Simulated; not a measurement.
Structure optimisation: aluminium, beta-Sn type

All numbers below come from an electronic-structure code, DFT, BLYP, plane waves (420 eV) with PAW, scalar-relativistic. The PAW files were generated under PBE, with cores re-solved for the functional.

k-point mesh 13×13×9, Fermi-Dirac smearing 0.1 eV, no spin polarisation. Cell and atoms relax.

Starting structure:

```
Al
1.0
    -2.51794    2.51794    1.37480
     2.51794   -2.51794    1.37480
     2.51794    2.51794   -1.37480
Al
2
Direct
  0.00000 0.00000 0.00000
  0.75000 0.25000 0.50000
```

Task: What cell does the relaxation end in?

Result: C2/c with a = 2.854 Å, b = 8.681 Å, c = 3.031 Å; 18.77 Å³ per atom against 17.43 at the start (7.7 %).

The cell has left the beta-Sn structure type; it ends in C2/c.

Task: How much energy does the relaxation gain?

Result: 230.9 meV per atom.

The k-point mesh keeps fewer symmetry operations than the starting structure has, so the cell can leave it.

The BLYP relaxation behind this (2 atoms in its input) needed 23 s (wall time) on 2 threads of AMD EPYC 9R45 (Zen 5). The host was shared, and the program was a development build.
